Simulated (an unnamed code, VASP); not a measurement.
## One calculation of Cu, two programs

INCAR

```
  PREC = Accurate
  ENCUT = 520
  EDIFF = 1E-6
  ISMEAR = -1
  SIGMA = 0.1
  LREAL = F
  LASPH = T
  NELM = 60
  ALGO = Normal
  ISIF = 2
  LWAVE = F
  LCHARG = F
  GGA = PE
  NBANDS = 18
```

The input KPOINTS:

```
Automatic mesh
0
Gamma
  14 14 10
```

POSCAR

```
Cu
1.0
    1.8147994277      1.8147994277      0.0000000000
   -1.8147994277      1.8147994277      0.0000000000
    0.0000000000      0.0000000000      3.6295988554
Cu
2
Direct
    0.0000000000      0.0000000000      0.0000000000
    0.5000000000      0.5000000000      0.5000000000
```

Input for the unnamed code:

```yaml
crystal:
  lattice:
    - [1.8147994277, 1.8147994277, 0.0]
    - [-1.8147994277, 1.8147994277, 0.0]
    - [0.0, 0.0, 3.6295988554]
  atoms:
    - { symbol: Cu, position: [0.0, 0.0, 0.0] }
    - { symbol: Cu, position: [0.5, 0.5, 0.5] }
kpoints:
  mp_grid: { grid: [14, 14, 10] }
scf:
  occupations: { method: fermi_dirac, width: 0.1 }
hamiltonian:
  xc: pbe
  pseudopotentials: { kind: paw }
output:
  forces: true
  stress: true
  eigenvalues: true
```

Alike in both runs: task single point; functional PBE; k mesh 14 × 14 × 10; occupations fermi-dirac, width 0.1 eV; no spin polarisation.

|  | VASP | unnamed code |
| --- | --- | --- |
| version | VASP 6.6.1 | unnamed code |
| potentials or method | VASP PAW PBE potentials, release 64 (Cu) | PAW with the unnamed code's default frozen-core files, scalar-relativistic |
| plane-wave cutoff (eV) | 520 | 420 |
| valence electrons in the cell | 22 | 38 |

|  | VASP | unnamed code | unnamed code less VASP |
| --- | --- | --- | --- |
| pressure (GPa) | 0.8 | 0.0 | -0.80 |

The two sets of potentials don't hold the same shells in valence.

Caveats: the run breaks the cell's symmetry a little (VASP).

How long it took:

|  | unnamed code | VASP |
| --- | --- | --- |
| wall time | 2.8 s | not given |
| run on | 1 thread | 1 core |
| processor | Intel Xeon 6975P-C (Granite Rapids) | AMD EPYC 9R45 (Zen 5) |
| launch command | `dft run input.yaml --threads 1 --pin off --max-ram 3584MiB --backend cpu --events-out ev --progress --plain --runs-dir out` | `mpirun -np 1 vasp_std > vasp.out` |

Each time is that of a single run on a host shared with other jobs, which can slow it. A run may also have computed things that aren't shown. The unnamed code was a development build. These times show the scale of the cost.
